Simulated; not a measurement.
Level of theory: DFT PBE, scalar-relativistic, plane waves, PAW. Cutoff 420 eV, Γ-centred meshes of about 0.25 Å⁻¹ or finer for metals and 0.3 Å⁻¹ for insulators (2π included), Gaussian smearing. No spin polarisation.

All energies are static (0 K, no zero-point motion).

Compare these two cells of Na2Te2H, each relaxed at this level.

1.

```
CELL_PARAMETERS angstrom
5.96506 -3.26750 0.00000
5.96506 3.26750 0.00000
-0.49214 0.00000 6.58320
ATOMIC_POSITIONS crystal
Na 0.13712 0.61670 0.38618
Na 0.38330 0.86288 0.11382
Na 0.86288 0.38330 0.61382
Na 0.61670 0.13712 0.88618
Te 0.89942 0.36948 0.10858
Te 0.63052 0.10058 0.39142
Te 0.10058 0.63052 0.89142
Te 0.36948 0.89942 0.60858
H 0.69922 0.30078 0.25000
H 0.30078 0.69922 0.75000
```

2.

```
CELL_PARAMETERS angstrom
-2.23440 2.23440 7.58474
2.23440 -2.23440 7.58474
2.23440 2.23440 -7.58474
ATOMIC_POSITIONS crystal
Na 0.34447 0.34447 0.00000
Na 0.65553 0.65553 0.00000
Te 0.12857 0.12857 0.00000
Te 0.87143 0.87143 0.00000
H 0.00000 0.00000 0.00000
```

Question: Which is lower in energy, and by how much?

Answer: Cell 1 is lower, by 109 meV/atom. Cell 1 has space group C2/c (No. 15), 25.7 Å³/atom and no gap on its mesh; cell 2 has space group I4/mmm (No. 139), 30.3 Å³/atom and no gap. The shortest distance is 1.96 Å (Te–H) in cell 1 and 1.95 Å (Te–H) in cell 2. The denser one is the lower, and pressure would at first widen the difference. In cell 1, Na has 1 H at 2.73 Å and 6 Te at 3.24–3.35 Å; Te is surrounded by 1 H at 1.96 Å, 1 Te at 3.21 Å and 6 Na at 3.24–3.35 Å; H has 2 Te at 1.96 Å and 2 Na at 2.73 Å. In cell 2, around Na lie 5 Te at 3.19–3.28 Å; around Te lie 1 H at 1.95 Å and 5 Na at 3.19–3.28 Å; H is surrounded by 2 Te at 1.95 Å. Both come from trial cells of a structure search, whose lowest cell (P-1, 27.1 Å³/atom) lies 50 meV/atom below the lower of the two.

These runs have no spin–orbit coupling, which can matter for Te. The zero gap of C2/c may come from the functional, which often closes small gaps, or the cell may be a true semimetal. In I4/mmm an odd number of electrons in the primitive cell allows no gap without spin; a larger cell or a magnetic state could open one. With hydrogen, zero-point motion can shift such differences by 10 meV/atom or more. With atoms moved at random, cell 1 (by 50 meV/atom) fell into a lower structure. Cell 2 had no clear such test and can be a saddle point. Some structure types and database cells were kept out of the candidates from the start, so a known form may be missing.

Wall times, where recorded: PBE cell relaxation (3 runs, 5 to 10 atoms), 2.2 to 7.4 min each on one thread; PBE phonon run, 13 min on 3 threads. They ran on Arm Neoverse V1. Launch command of the longest: `dft run input.yaml --threads 3 --pin off --max-ram 7680MiB --backend cpu --events-out ev --progress --plain --runs-dir out`. The times give a sense of scale, and aren't a controlled comparison. The hosts were shared with other jobs. The program was a development build.
